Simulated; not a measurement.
Theory: DFT PBE, scalar-relativistic, plane waves, PAW. All cells share a 420 eV cutoff and Γ-centred k meshes spaced at most about 0.3 Å⁻¹ (about 0.25 or finer for metals, 2π included). No spin polarisation.

All energies are static (0 K, no zero-point motion).

**Question.** Order these relaxed structures of HfSnSe4 by energy, lowest first, with the energy over the lowest of them.
A.

```
CELL_PARAMETERS angstrom
4.94989 0.00000 0.00000
-2.47494 4.28673 0.00000
0.00000 0.00000 6.19773
ATOMIC_POSITIONS crystal
Hf 0.00000 0.00000 0.00000
Sn 0.00000 0.00000 0.50000
Se 0.33333 0.66667 0.78272
Se 0.33333 0.66667 0.21728
Se 0.66667 0.33333 0.78272
Se 0.66667 0.33333 0.21728
```

B.

```
CELL_PARAMETERS angstrom
4.89079 0.00000 0.00000
-2.44539 4.23554 0.00000
0.00000 0.00000 10.42134
ATOMIC_POSITIONS crystal
Hf 0.00000 0.00000 0.00000
Sn 0.00000 0.00000 0.50000
Se 0.00000 0.00000 0.74735
Se 0.00000 0.00000 0.25265
Se 0.33333 0.66667 0.00000
Se 0.66667 0.33333 0.00000
```

C.

```
CELL_PARAMETERS angstrom
3.82071 0.00000 0.00000
-1.91035 3.30883 0.00000
0.00000 0.00000 14.10920
ATOMIC_POSITIONS crystal
Hf 0.00000 0.00000 0.50000
Sn 0.00000 0.00000 0.00000
Se 0.66667 0.33333 0.88580
Se 0.66667 0.33333 0.38976
Se 0.33333 0.66667 0.61024
Se 0.33333 0.66667 0.11420
```

D.

```
CELL_PARAMETERS angstrom
4.63870 0.00000 0.00000
0.00000 4.63870 0.00000
0.00000 0.00000 7.04806
ATOMIC_POSITIONS crystal
Hf 0.00000 0.00000 0.00000
Sn 0.50000 0.50000 0.50000
Se 0.50000 0.00000 0.77416
Se 0.00000 0.50000 0.22584
Se 0.50000 0.00000 0.22584
Se 0.00000 0.50000 0.77416
```

**Answer.** C (0 meV/atom), D (302 meV/atom), B (680 meV/atom), A (826 meV/atom). Forms: C P-3m1; D P4/mmm; B P6/mmm; A P6/mmm. Counting Se atoms around Hf and Sn (those within 1.25 times the shortest such distance or 1.15 times the sum of covalent radii; the shortest distance is added where it is long for a bond): C has Hf 6, Sn 6; D has Hf 8, Sn 8; B has Hf 8, Sn 2; A has Hf 12, Sn 12 from 3.4 Å. All come from invented guesses. Shaken at random and relaxed again, C came back.

No dispersion correction is applied, so the spacing and binding between layers, chains or molecules are poorly described (P-3m1), and this can change margins and order among such cells. Spin–orbit coupling, which can matter for Hf, is left out. Cells without such a test can be saddle points. Some types were kept out of the candidates beforehand, so the set may lack a known form.
